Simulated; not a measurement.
Notes on NbIr3

```xyz
4
Lattice="3.9386 0.0000 0.0000 0.0000 3.9386 0.0000 0.0000 0.0000 3.9386" Properties=species:S:1:pos:R:3 pbc="T T T"
Ir    0.0000    1.9693    1.9693
Ir    1.9693    0.0000    1.9693
Ir    1.9693    1.9693    0.0000
Nb    0.0000    0.0000    0.0000
```

Single point with PBE, no spin polarisation. Cutoff 420 eV, PAW datasets, 9×9×9 Γ-centred k mesh, fermi-dirac filling (width 0.1 eV).

**At the Fermi level.** It is a metal, with about 1.6 states/eV a cell as the mean within 0.25 eV of the Fermi level, mostly Ir d (78 %).
**Contacts.** Ir–Ir at 2.79 Å: least valence density 0.41 e/Å³ and ELF 0.38 there. Ir–Nb at 2.79 Å: least valence density 0.35 e/Å³ and ELF 0.28 there. These are pseudo-fields; inside the PAW spheres they differ from the all-electron ones.
**Formation energy.** -0.61 eV an atom against the elements' usual phases (free molecules for gases, crystals otherwise, with no correction for O₂ or N₂), so it is bound against them; other compounds may still compete. Relaxing would lower it.
**Stress.** The pressure is -3.9 GPa (compression positive), so with the atoms held at these fractions the cell would first shrink.

Origin: a known structure type with other elements, at an estimated volume, so it need not be a known compound.

Time and hardware: the run behind this (4 atoms in its input) took 23 s on one thread (processor not recorded). The program was a development build.
